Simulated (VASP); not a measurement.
# Ga (P6_3/mmc) in VASP: further runs

Runs on Ga. Level: PBE. Tasks: single point.

All numbers are computed with VASP 6.6.1; they aren't measurements. Logs are shortened: lines on timing, memory, paths and dates and some standing lists are left out, and cuts for length are marked.

### 1 Starting point

The structure is hexagonal, space group P6_3/mmc (No. 194). Conventional cell: a = 3.374 Å, b = 3.374 Å, c = 8.662 Å, α = 90.00°, β = 90.00°, γ = 120.00°. Ga (site symmetry 3m) is surrounded by 1 Ga at 1.54 Å.

The cell was built by a generator and needn't be a form met in nature.

### 2 Single point, PBE

INCAR

```
SYSTEM = Ga
ALGO = Fast
EDIFF = 1E-6
ENCUT = 520
GGA = PE
ISIF = 2
ISMEAR = 0
LASPH = .TRUE.
LCHARG = .FALSE.
LREAL = .FALSE.
LWAVE = .FALSE.
NBANDS = 34
NELM = 100
PREC = Accurate
SIGMA = 0.1
```

KPOINTS

```
k-points
0
G
  6 6 2
  0 0 0
```

POSCAR

```
Ga
1.0
    3.3740299462      0.0000000000      0.0000000000
   -1.6870149731      2.9219956465      0.0000000000
    0.0000000000      0.0000000000      8.6623392692
Ga
4
Direct
    0.3333333333      0.6666666667      0.1610000000
    0.6666666667      0.3333333333      0.6610000000
    0.3333333333      0.6666666667      0.3390000000
    0.6666666667      0.3333333333      0.8390000000
```

Potentials or basis: VASP PAW PBE potentials, release 64 (Ga_d).

Started as:

```
$ cat potpaw_PBE.64/Ga_d/POTCAR > POTCAR
$ mpirun -np 1 vasp_std > vasp.out
```

OUTCAR:

```text
SYSTEM = Ga
   EDIFF = 1E-6
   ENCUT = 520
   GGA = PE
   ISIF = 2
   ISMEAR = 0
   LASPH = .TRUE.
   LREAL = .FALSE.
   NELM = 100
   PREC = Accurate

 ion  position               nearest neighbor table
   1  0.333  0.667  0.161-   3 1.54
   2  0.667  0.333  0.661-   4 1.54
   3  0.333  0.667  0.339-   1 1.54
   4  0.667  0.333  0.839-   2 1.54

  LATTYP: Found a hexagonal cell.
 ALAT       =     3.3740299462
 C/A-ratio  =     2.5673569611

  Lattice vectors:

 A1 = (   3.3740299462,   0.0000000000,   0.0000000000)
 A2 = (  -1.6870149731,   2.9219956465,   0.0000000000)
 A3 = (   0.0000000000,   0.0000000000,   8.6623392692)

Analysis of symmetry for initial positions (statically):
=====================================================================
 Subroutine PRICEL returns:
 Original cell was already a primitive cell.

 Routine SETGRP: Setting up the symmetry group for a
 hexagonal supercell.

 Subroutine GETGRP returns: Found 24 space group operations
 (whereof 12 operations were pure point group operations)
 out of a pool of 24 trial point group operations.

The static configuration has the point symmetry D_3d.
 The point group associated with its full space group is D_6h.

Analysis of symmetry for dynamics (positions and initial velocities):
=====================================================================
 Subroutine PRICEL returns:
 Original cell was already a primitive cell.

 Routine SETGRP: Setting up the symmetry group for a
 hexagonal supercell.

 Subroutine GETGRP returns: Found 24 space group operations
 (whereof 12 operations were pure point group operations)
 out of a pool of 24 trial point group operations.

The dynamic configuration has the point symmetry D_3d.
 The point group associated with its full space group is D_6h.

 Subroutine INISYM returns: Found 24 space group operations
 (whereof 12 operations are pure point group operations),
 and found     1 'primitive' translations

----------------------------------------------------------------------------------------

                                     Primitive cell

  volume of cell :      85.4011

  direct lattice vectors                    reciprocal lattice vectors
     3.374029946  0.000000000  0.000000000     0.296381483  0.171115929  0.000000000
    -1.687014973  2.921995647  0.000000000     0.000000000  0.342231858  0.000000000
     0.000000000  0.000000000  8.662339269     0.000000000  0.000000000  0.115442257

  length of vectors
     3.374029946  3.374029946  8.662339269     0.342231858  0.342231858  0.115442257

  position of ions in fractional coordinates (direct lattice)
     0.333333333  0.666666667  0.161000000
     0.666666667  0.333333333  0.661000000
     0.333333333  0.666666667  0.339000000
     0.666666667  0.333333333  0.839000000

  ion indices of the primitive-cell ions
   primitive index   ion index
                 1           1
                 2           2
                 3           3
                 4           4

----------------------------------------------------------------------------------------

 KPOINTS: k-points

Automatic generation of k-mesh.
 Grid dimensions read from file:
 generate k-points for:    6    6    2

 Generating k-lattice:

  Cartesian coordinates                     Fractional coordinates (reciprocal lattice)
     0.049396914  0.028519322  0.000000000     0.166666667  0.000000000  0.000000000
     0.000000000  0.057038643  0.000000000     0.000000000  0.166666667  0.000000000
     0.000000000  0.000000000  0.057721129     0.000000000  0.000000000  0.500000000

  Length of vectors
     0.057038643  0.057038643  0.057721129

  Shift w.r.t. Gamma in fractional coordinates (k-lattice)
     0.000000000  0.000000000  0.000000000

 Subroutine IBZKPT returns following result:
 ===========================================

 Found     14 irreducible k-points:

 Following reciprocal coordinates:
            Coordinates               Weight
  0.000000  0.000000  0.000000      1.000000
  0.166667 -0.000000  0.000000      6.000000
  0.333333 -0.000000  0.000000      6.000000
  0.500000 -0.000000  0.000000      3.000000
  0.166667  0.166667  0.000000      6.000000
  0.333333  0.166667  0.000000     12.000000
  0.333333  0.333333  0.000000      2.000000
  0.000000  0.000000  0.500000      1.000000
  0.166667 -0.000000  0.500000      6.000000
  0.333333 -0.000000  0.500000      6.000000
  0.500000 -0.000000  0.500000      3.000000
  0.166667  0.166667  0.500000      6.000000
  0.333333  0.166667  0.500000     12.000000
  0.333333  0.333333  0.500000      2.000000
   k-points           NKPTS =     14   k-points in BZ     NKDIM =     14   number of bands    NBANDS=     34
   number of dos      NEDOS =    301   number of ions     NIONS =      4
   total plane-waves  NPLWV =  50176
   dimension x,y,z NGX =    28 NGY =   28 NGZ =   64
   dimension x,y,z NGXF=    56 NGYF=   56 NGZF=  128
   ions per type =               4
   NGX,Y,Z   is equivalent  to a cutoff of  13.80, 13.80, 12.28 a.u.
   NGXF,Y,Z  is equivalent  to a cutoff of  27.59, 27.59, 24.57 a.u.
 SYSTEM =  Ga
   PREC   = accura    normal or accurate (medium, high low for compatibility)
   ISTART =      0    job   : 0-new  1-cont  2-samecut
   ICHARG =      2    charge: 1-file 2-atom 10-const
   ISPIN  =      1    spin polarized calculation?
   LNONCOLLINEAR =      F non collinear calculations
   LSORBIT =      F    spin-orbit coupling
   LASPH  =      T    aspherical Exc in radial PAW
   ENCUT  =  520.0 eV  38.22 Ry    6.18 a.u.   6.27  6.27 16.11*2*pi/ulx,y,z
   NELM   =    100;   NELMIN=  2; NELMDL= -5     # of ELM steps
   EDIFF  = 0.1E-05   stopping-criterion for ELM
   LREAL  =      F    real-space projection
   EDIFFG = 0.1E-04   stopping-criterion for IOM
   NSW    =      0    number of steps for IOM
   IBRION =     -1    ionic relax: 0-MD 1-quasi-New 2-CG
   NFREE  =      0    steps in history (QN), initial steepest desc. (CG)
   ISIF   =      2    stress and relaxation
   ISYM   =      2    0-nonsym 1-usesym 2-fastsym
   POTIM  = 0.5000    time-step for ionic-motion
   TEBEG  =    0.0;   TEEND  =   0.0 temperature during run
   PSTRESS=    0.0 pullay stress
   NELECT =      52.0000    total number of electrons
   NUPDOWN=      -1.0000    fix difference up-down
   EMIN   =  10.00;   EMAX   =-10.00  energy-range for DOS
   EFERMI =   0.00;   METHOD = LEGACY
   ISMEAR =     0;   SIGMA  =   0.10  broadening in eV -4-tet -1-fermi 0-gaus
   EFERMI_NEDOS =   21; number of points for ismear=-14 and -15
   IALGO  =     68    algorithm
   IMIX   =      4    mixing-type and parameters
     AMIX     =   0.40;   BMIX     =  1.00
     AMIX_MAG =   1.60;   BMIX_MAG =  1.00
  volume/ion in A,a.u.               =      21.35       144.08
  Fermi-wavevector in a.u.,A,eV,Ry     =   1.387569  2.622126 26.195962  1.925349
  Thomas-Fermi vector in A             =   2.511778
   LORBIT       =      0    0 simple, 1 ext, 2 COOP (PROOUT), +10 PAW based schemes
   GGA     = PE    functional components
   LHFCALC =     F    Hartree Fock is set to
   AEXX    =    0.0000 exact exchange contribution
   IVDW    =     0    specifies the selected vdW correction
   LEPSILON=     F    determine dielectric tensor
   LRPA    =     F    only Hartree local field effects (RPA)
 non-spin polarized calculation
 RMM-DIIS sequential band-by-band and
 Gauss-broadening in eV      SIGMA  =   0.10
  energy-cutoff  :      520.00
  volume of cell :       85.40
 maximum number of plane-waves:      2324
 NGX is ok and might be reduce to    28
   NGX = 13   NGY = 13   NGZ = 33

 number of electron      51.9999991 magnetization

 Free energy of the ion-electron system (eV)
  ---------------------------------------------------
  ext. energy  EPLUGINS =         0.00000000
  ---------------------------------------------------
  free energy    TOTEN  =        10.85773122 eV

  energy without entropy =       10.86228857  energy(sigma->0) =       10.86000989

 E-fermi :   4.2132     XC(G=0): -10.1159

 val. band max:        4.0388510100   @ k =   0.3333   0.3333   0.5000
 cond. band min:       4.3344019951   @ k =   0.3333   0.1667   0.5000
 fundamental gap:      0.2955509851
 Fermi energy:         4.2132212755

 k-point     1 :       0.0000    0.0000    0.0000
  band No.  band energies     occupation
      1     -15.0199      2.00000
      2     -14.9990      2.00000
      3     -13.9522      2.00000
      4     -13.9522      2.00000
      5     -13.9380      2.00000
      6     -13.9380      2.00000
[... 26 lines left out ...]
     33      14.3879      0.00000
     34      15.2477      0.00000

 k-point     2 :       0.1667   -0.0000    0.0000
  band No.  band energies     occupation
      1     -15.0176      2.00000
      2     -14.9991      2.00000
      3     -13.9695      2.00000
      4     -13.9571      2.00000
      5     -13.9559      2.00000
      6     -13.9408      2.00000
[... 26 lines left out ...]
     33      12.8950      0.00000
     34      13.4632      0.00000

 k-point     3 :       0.3333   -0.0000    0.0000
  band No.  band energies     occupation
      1     -15.0125      2.00000
      2     -15.0002      2.00000
      3     -14.0031      2.00000
      4     -13.9902      2.00000
      5     -13.9667      2.00000
      6     -13.9467      2.00000
[... 26 lines left out ...]
     33      10.9921      0.00000
     34      11.4621      0.00000
[... 334 lines left out ...]
 k-point    13 :       0.3333    0.1667    0.5000
  band No.  band energies     occupation
      1     -15.0052      2.00000
      2     -15.0052      2.00000
      3     -14.0046      2.00000
      4     -14.0046      2.00000
      5     -13.9697      2.00000
      6     -13.9697      2.00000
[... 26 lines left out ...]
     33      10.6538      0.00000
     34      10.6538      0.00000

 k-point    14 :       0.3333    0.3333    0.5000
  band No.  band energies     occupation
      1     -15.0047      2.00000
      2     -15.0047      2.00000
      3     -13.9925      2.00000
      4     -13.9925      2.00000
      5     -13.9923      2.00000
      6     -13.9923      2.00000
[... 26 lines left out ...]
     33      10.8444      0.00000
     34      10.8444      0.00000

------------------------ aborting loop because EDIFF is reached ----------------------------------------

  FORCE on cell =-STRESS in cart. coord.  units (eV):
  Direction    XX          YY          ZZ          XY          YZ          ZX
  --------------------------------------------------------------------------------------
  -------------------------------------------------------------------------------------
  Total       -2.4466567     -2.4466567    118.8907814      0.0000000      0.0000000      0.0000000
  in kB      -45.9007650    -45.9007650   2230.4632755      0.0000000      0.0000000      0.0000000
  external PRESSURE =     712.8872485 kB  Pullay stress =       0.0000000 kB

 VOLUME and BASIS-vectors are now :
 -----------------------------------------------------------------------------
  energy-cutoff  :      520.00
  volume of cell :       85.40
      direct lattice vectors                 reciprocal lattice vectors
     3.374029946  0.000000000  0.000000000     0.296381483  0.171115929  0.000000000
    -1.687014973  2.921995647  0.000000000     0.000000000  0.342231858  0.000000000
     0.000000000  0.000000000  8.662339269     0.000000000  0.000000000  0.115442257

 POSITION                                       TOTAL-FORCE (eV/Angst)
 -----------------------------------------------------------------------------------
     -0.00000      1.94800      1.39464        -0.000000      0.000000    -39.389391
      1.68701      0.97400      5.72581         0.000000     -0.000000    -39.389391
     -0.00000      1.94800      2.93653         0.000000      0.000000     39.389391
      1.68701      0.97400      7.26770         0.000000     -0.000000     39.389391
 -----------------------------------------------------------------------------------
    total drift:                               -0.000000      0.000000      0.000000

  FREE ENERGIE OF THE ION-ELECTRON SYSTEM (eV)
  ---------------------------------------------------
  free  energy   TOTEN  =        10.8577312154 eV

  energy  without entropy=       10.8622885655  energy(sigma->0) =       10.86000989
```

Wall time 35 s (1 thread of Intel Xeon Platinum 8488C (Sapphire Rapids), shared host); peak memory 0.21 GiB.

Results:

| Property | Result |
| --- | --- |
| Free energy | 10.8577 eV |
| Pressure | 71.3 GPa |
| Largest force | 39.389 eV/Å |
| Band gap on the k mesh | none (metal or under the smearing width) |

Forces on the atoms (eV/Å):
```
Ga    0.000   0.000 -39.389
Ga    0.000   0.000 -39.389
Ga    0.000   0.000  39.389
Ga    0.000   0.000  39.389
```

Stress tensor (GPa, compression positive):
```
 -4.59   0.00   0.00
  0.00  -4.59   0.00
  0.00   0.00 223.05
```

Caveat: the k mesh is coarse (spacing up to 0.36 Å⁻¹), so the values aren't converged; the pressure on the cell as given is tens of GPa; forces of over 1 eV/Å show positions far from the minimum, so gaps and moduli don't describe the material at rest.

(Part 1 of 2 ends here.)
